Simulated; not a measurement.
# Cu2SnTe3: the cost of one run

Computed with an electronic-structure code (DFT PBE, scalar-relativistic, plane waves, PAW, unless a step's input says otherwise).

2 further runs of the same task are left out: 1 that didn't finish, 1 set aside as unsound or not needed.

## 1. The starting structure

The structure is orthorhombic, space group Imm2 (No. 44). The conventional cell has a = 4.410 Å, b = 13.126 Å, c = 6.134 Å, α = 90.00°, β = 90.00°, γ = 90.00°. Around Cu (site symmetry m) lie 4 Te at 2.59 to 2.61 Å. Sn (site symmetry mm2) has 4 Te at 2.83 to 2.90 Å as nearest neighbours. Around Te (site symmetry m) lie 3 Cu at 2.59 to 2.60 Å and 1 Sn at 2.83 Å. Te (site symmetry mm2) has 2 Cu at 2.61 Å and 2 Sn at 2.90 Å as nearest neighbours.

Structure file:

```cif
data_structure
_symmetry_space_group_name_H-M 'P 1'
_symmetry_Int_Tables_number 1
_cell_length_a 9.8102
_cell_length_b 9.8102
_cell_length_c 10.7436
_cell_angle_alpha 67.971
_cell_angle_beta 67.971
_cell_angle_gamma 83.980
_cell_volume 887.74
loop_
_atom_site_label
_atom_site_type_symbol
_atom_site_fract_x
_atom_site_fract_y
_atom_site_fract_z
_atom_site_occupancy
Cu1 Cu 0.67437 0.33354 0.24407 1
Cu2 Cu 0.87437 0.53354 0.44407 1
Cu3 Cu 0.07437 0.73354 0.64407 1
Cu4 Cu 0.27437 0.93354 0.84407 1
Cu5 Cu 0.47437 0.13354 0.04407 1
Cu6 Cu 0.53354 0.87437 0.44407 1
Cu7 Cu 0.73354 0.07437 0.64407 1
Cu8 Cu 0.93354 0.27437 0.84407 1
Cu9 Cu 0.13354 0.47437 0.04407 1
Cu10 Cu 0.33354 0.67437 0.24407 1
Sn1 Sn 0.99368 0.99368 0.25948 1
Sn2 Sn 0.19368 0.19368 0.45948 1
Sn3 Sn 0.39368 0.39368 0.65948 1
Sn4 Sn 0.59368 0.59368 0.85948 1
Sn5 Sn 0.79368 0.79368 0.05948 1
Te1 Te 0.31231 0.67293 0.01107 1
Te2 Te 0.51231 0.87293 0.21107 1
Te3 Te 0.71231 0.07293 0.41107 1
Te4 Te 0.91231 0.27293 0.61107 1
Te5 Te 0.11231 0.47293 0.81107 1
Te6 Te 0.67293 0.31231 0.01107 1
Te7 Te 0.87293 0.51231 0.21107 1
Te8 Te 0.07293 0.71231 0.41107 1
Te9 Te 0.27293 0.91231 0.61107 1
Te10 Te 0.47293 0.11231 0.81107 1
Te11 Te 0.61638 0.61638 0.57543 1
Te12 Te 0.81638 0.81638 0.77543 1
Te13 Te 0.01638 0.01638 0.97543 1
Te14 Te 0.21638 0.21638 0.17543 1
Te15 Te 0.41638 0.41638 0.37543 1
```

It goes back to an entry of the Materials Project, which need not be the stable form.

It is built from the cell relaxed beforehand with the same method (29.59 Å³/atom).

## 2. The perfect supercell on the trajectory's mesh

input.yaml reads:

```yaml
crystal:
  lattice:
    - [6.615120054, -6.563021134, -3.067139567]
    - [6.615120054, 6.563021134, -3.067139567]
    - [8.820160072, 0.0, 6.134279134]
  atoms:
    - { symbol: Cu, position: [0.6743658941, 0.3335369283, 0.2440728831] }
    - { symbol: Cu, position: [0.8743658941, 0.5335369283, 0.4440728831] }
    - { symbol: Cu, position: [0.0743658941, 0.7335369283, 0.6440728831] }
    - { symbol: Cu, position: [0.2743658941, 0.9335369283, 0.8440728831] }
    - { symbol: Cu, position: [0.4743658941, 0.1335369283, 0.0440728831] }
    - { symbol: Cu, position: [0.5335369283, 0.8743658941, 0.4440728831] }
    - { symbol: Cu, position: [0.7335369283, 0.0743658941, 0.6440728831] }
    - { symbol: Cu, position: [0.9335369283, 0.2743658941, 0.8440728831] }
    - { symbol: Cu, position: [0.1335369283, 0.4743658941, 0.0440728831] }
    - { symbol: Cu, position: [0.3335369283, 0.6743658941, 0.2440728831] }
    - { symbol: Sn, position: [0.993678092, 0.993678092, 0.259482862] }
    - { symbol: Sn, position: [0.193678092, 0.193678092, 0.459482862] }
    - { symbol: Sn, position: [0.393678092, 0.393678092, 0.659482862] }
    - { symbol: Sn, position: [0.593678092, 0.593678092, 0.859482862] }
    - { symbol: Sn, position: [0.793678092, 0.793678092, 0.059482862] }
    - { symbol: Te, position: [0.3123085992, 0.6729284014, 0.0110722496] }
    - { symbol: Te, position: [0.5123085992, 0.8729284014, 0.2110722496] }
    - { symbol: Te, position: [0.7123085992, 0.0729284014, 0.4110722496] }
    - { symbol: Te, position: [0.9123085992, 0.2729284014, 0.6110722496] }
    - { symbol: Te, position: [0.1123085992, 0.4729284014, 0.8110722496] }
    - { symbol: Te, position: [0.6729284014, 0.3123085992, 0.0110722496] }
    - { symbol: Te, position: [0.8729284014, 0.5123085992, 0.2110722496] }
    - { symbol: Te, position: [0.0729284014, 0.7123085992, 0.4110722496] }
    - { symbol: Te, position: [0.2729284014, 0.9123085992, 0.6110722496] }
    - { symbol: Te, position: [0.4729284014, 0.1123085992, 0.8110722496] }
    - { symbol: Te, position: [0.6163812849, 0.6163812849, 0.5754280726] }
    - { symbol: Te, position: [0.8163812849, 0.8163812849, 0.7754280726] }
    - { symbol: Te, position: [0.0163812849, 0.0163812849, 0.9754280726] }
    - { symbol: Te, position: [0.2163812849, 0.2163812849, 0.1754280726] }
    - { symbol: Te, position: [0.4163812849, 0.4163812849, 0.3754280726] }
  symmetry: { detect: false }
basis:
  ecutwfc: 420
kpoints:
  mp_grid: { grid: [2, 2, 2], shift: [0.5, 0.5, 0.5] }
hamiltonian:
  xc: pbe
scf:
  occupations: { method: gaussian, width: 0.1 }
output:
  forces: true
  stress: true
  eigenvalues: true
```

Started as:

```sh
$ dft run input.yaml --threads 4 --pin off --max-ram 9216MiB --backend cpu --events-out ev --progress --plain --runs-dir out
```

**Question.** How long does this run take on 4 threads of Intel Xeon 6975P-C (Granite Rapids), shared host, and how much memory does it need?

About 19 s, with a peak of 4.5 GiB.
